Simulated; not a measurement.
```
Al Li O
1.0
     1.35100    0.78000    4.56767
    -1.35100    0.78000    4.56767
     0.00000   -1.56000    4.56767
Al Li O
1 1 2
Direct
  0.00000 0.00000 0.00000
  0.50000 0.50000 0.50000
  0.25000 0.25000 0.25000
  0.75000 0.75000 0.75000
```

```yaml
orbitals: PBE
datasets: hard PAW set made for 700 eV
k_mesh: 4×4×4
empty_bands: 76
response_cutoff: 200 eV
wave_cutoff: 700 eV
frequencies: contour deformation
q_→_0_term: the completed-sum build's own treatment
band_sums: completed
```

Program: an electronic-structure code. The Kohn-Sham gap (direct at Γ) is 6.71 eV.

What G0W0 gap follows between the same band edges?

9.83 eV, a change of +3.12 eV. The valence edge moves by -2.26 eV (Z = 0.80) and the conduction edge by +0.86 eV (Z = 0.84).

This ran on a trial build of the method. The cell is a model at fixed atoms and needn't be the relaxed known crystal. The mesh is coarse, so these are values at the stated settings, not converged ones. The response is still cut, so the gap isn't quite at its basis limit. The build that completes the sums treats q → 0 its own way, which shifts gaps on a coarse mesh by up to tenths of an eV. The gap is read on the mesh, and the crystal's band edges can lie off it.
